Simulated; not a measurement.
# Na3Sb: a single-point run

Wanted: a converged single-point run for Na3Sb, and a check of what comes out. The structure is shown as the input types it. The cell is built on a prototype (BiF3 type) and needn't be the phase found in nature.

Program: an electronic-structure code. Level of theory: density functional or hybrid calculation with the settings of its input, plane waves (as first typed). These are calculated values, not measurements.

### Step 1. The system as given

The structure is cubic, space group Fm-3m (No. 225). Conventional cell: a = 7.462 Å, b = 7.462 Å, c = 7.462 Å, α = 90.00°, β = 90.00°, γ = 90.00°. Na (site symmetry -43m) has 4 Na at 3.23 Å and 4 Sb at 3.23 Å as nearest neighbours. Around Na (site symmetry m-3m) lie 8 Na at 3.23 Å. Sb (site symmetry m-3m) is surrounded by 8 Na at 3.23 Å.

Coordinates:

```
CELL_PARAMETERS angstrom
0.00000 3.73085 3.73085
3.73085 0.00000 3.73085
3.73085 3.73085 0.00000
ATOMIC_POSITIONS crystal
Na 0.25000 0.25000 0.25000
Na 0.75000 0.75000 0.75000
Na 0.50000 0.50000 0.50000
Sb 0.00000 0.00000 0.00000
```

### Step 2. Running it

File input.yaml:

```yaml
crystal:
  lattice:
    - [0.0, 3.7308466642, 3.7308466642]
    - [3.7308466642, 0.0, 3.7308466642]
    - [3.7308466642, 3.7308466642, 0.0]
  atoms:
    - { symbol: Na, position: [0.25, 0.25, 0.25] }
    - { symbol: Na, position: [0.75, 0.75, 0.75] }
    - { symbol: Na, position: [0.5, 0.5, 0.5] }
    - { symbol: Sb, position: [0.0, 0.0, 0.0] }
kpoints:
  mp_grid: { grid: [4, 4, 4] }
hamiltonian:
  xc: pbe
scf:
  occupations: { method: fixed }
  n_extra_bands: 5
  max_iter: 100
output:
  forces: true
  stress: true
  eigenvalues: true
basis:
  ecutwfc: 80
```

Run with:

```bash
$ dft run input.yaml --threads 4 --pin off --max-ram 3686MiB --backend cpu --events-out ev --progress --plain --runs-dir out
```

What happens when this is run?

After 100 cycles the loop was ended unconverged. The density residual dr2 goes down and up again; it began at 795, its best value was 3.8e-4 and its last 0.0455 eV (threshold 1.0e-7). Nothing that it prints is a result.

Look at the input: basis.ecutwfc is 80. The basis cutoff is far too low: the plane waves can't represent the orbitals near the cores. The potentials' recommended cutoff is 420 eV.

Fix: delete basis.ecutwfc (the default then holds).

Cost: the run behind this (4 atoms in its input) lasted 0.75 s of wall time on 4 threads of Arm Neoverse V1. The host was shared, so the time is rough. The program was a development build.
